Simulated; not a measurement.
Method: DFT PBE, scalar-relativistic, plane waves, PAW, and for the lanthanide a 4f-in-core norm-conserving potential. Settings: cutoff 770 eV, Γ-centred meshes spaced at most about 0.3 Å⁻¹, and about 0.25 Å⁻¹ or finer for metals (2π included), Gaussian smearing. No spin polarisation in the final relaxations.

All energies are static (0 K, no zero-point motion). All come from trial cells, and lower structures may exist.

Question: These unrelaxed guesses for ErAlF₂ are each relaxed within their symmetry. Order them by the energy at which they end, lowest first.
1.

```
CELL_PARAMETERS angstrom
3.16501 0.00000 0.00000
-1.58251 2.74098 0.00000
0.00000 0.00000 11.82570
ATOMIC_POSITIONS crystal
Er 0.00000 0.00000 0.50000
Er 0.00000 0.00000 0.00000
Al 0.66667 0.33333 0.25000
Al 0.33333 0.66667 0.75000
F 0.33333 0.66667 0.43000
F 0.66667 0.33333 0.93000
F 0.33333 0.66667 0.07000
F 0.66667 0.33333 0.57000
```

2.

```
CELL_PARAMETERS angstrom
3.45317 0.00000 0.00000
0.00000 3.45317 0.00000
0.00000 0.00000 4.88375
ATOMIC_POSITIONS crystal
Er 0.50000 0.50000 0.50000
Al 0.00000 0.00000 0.00000
F 0.50000 0.50000 0.00000
F 0.00000 0.00000 0.50000
```

3.

```
CELL_PARAMETERS angstrom
3.05314 0.00000 0.00000
0.00000 3.05314 0.00000
0.00000 0.00000 5.95029
ATOMIC_POSITIONS crystal
Er 0.50000 0.50000 0.50000
Al 0.50000 0.50000 0.00000
F 0.00000 0.00000 0.73985
F 0.00000 0.00000 0.26015
```

4.

```
CELL_PARAMETERS angstrom
3.69939 0.00000 0.00000
0.00000 3.69939 0.00000
0.00000 0.00000 5.58654
ATOMIC_POSITIONS crystal
Er 0.00000 0.00000 0.00000
Al 0.50000 0.50000 0.50000
F 0.00000 0.00000 0.38175
F 0.00000 0.00000 0.61825
```

Answer: 1 (ends in P6_3/mmc, 0 meV/atom), 3 (ends in P4/mmm, 263 meV/atom), 4 (ends in P4/mmm, 0.53 eV/atom), 2 (ends in P4/mmm, 0.63 eV/atom).

No dispersion correction is applied, so the spacing and binding between layers, chains or molecules are poorly described (P4/mmm at 20.4 Å³/atom, P4/mmm at 21.2 Å³/atom), and this can change margins and order among such cells. Cells relaxed within their symmetry can be saddle points. Some structure types and database cells were kept out of the candidates from the start, so a known form may be missing.

The lanthanide is trivalent by construction, without f bands, f moments or other valences.

Run times: 4 of the runs behind this (PBE cell relaxation; inputs of 4 to 8 atoms) needed 3.2 to 4 min of wall time each, on one thread of Intel Xeon at 2.7 GHz. Launch command: `dft run input.yaml --threads 1 --pin off --max-ram 2560MiB --backend cpu --events-out ev --progress --plain --runs-dir out`. The hosts were shared with other jobs. The program was a development build.
